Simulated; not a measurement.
**Competing defect configurations in spinel MgGa2O4, charge 0**

Calculated with an electronic-structure code (density functional theory, PAW, plane waves); no spin–orbit coupling unless a column names it. Supercell Al2Ga16O32Mg6, charge 0, a = 8.360 Å, b = 8.360 Å, c = 8.360 Å, α = 90.00°, β = 90.00°, γ = 90.00°, the single k point (¼, ¼, ¼). All starts hold the same atoms, so total energies compare directly. Each was relaxed with PBEsol in a fixed cell.

Starts (places in fractions of the cell):
- start 1: Al started on a Mg site and Al started on a Mg site, 3.62 Å apart at the start at (0.875, 0.375, 0.375; 0.125, 0.125, 0.125)
- start 2: Al started on a Mg site and Al started on a Mg site, 5.91 Å apart at the start at (0.875, 0.375, 0.375; 0.375, 0.875, 0.375)

Q: Which start is likely to end lowest, and by about how much?

A: PBEsol: start 1, by 0.21 eV over the next.

```
  start  PBEsol energy above the lowest (eV)  moment (μB, PBEsol)    nearest atoms at the end (Å)
start 1                                 0.00          0 (no spin)  O 1.82, O 1.82, O 1.82, O 1.82
start 2                                 0.21          0 (no spin)  O 1.83, O 1.84, O 1.84, O 1.84
```

 By PBEsol the Boltzmann weight of the second against the lowest is about 0.08 at 1000 K, before site counts and vibrations. By PBEsol, against the pair started farthest apart (start 2), the nearest (start 1) lies 0.21 eV lower; the far pair isn't yet free of its partner and images.

Nearest atoms count from the first placed atom, else from the first vacant site. Each end is a point of small forces, not tested as a minimum, and a lower structure may exist that no start reached.

Of two timed runs behind this (inputs of 56 atoms), the shorter took 4.9 s of wall time and the longer 5.3 s, on one NVIDIA GB300 GPU, with 8 threads of Arm Neoverse V2. Of these: PBEsol relaxation, 4.9 s. Launch command: `dft run in.yaml --threads 8 --pin off --max-ram 118750MiB --runs-dir r --events-out ev --progress --plain --backend cuda --devices 0,`. The hosts were shared with other jobs. The program was a development build.
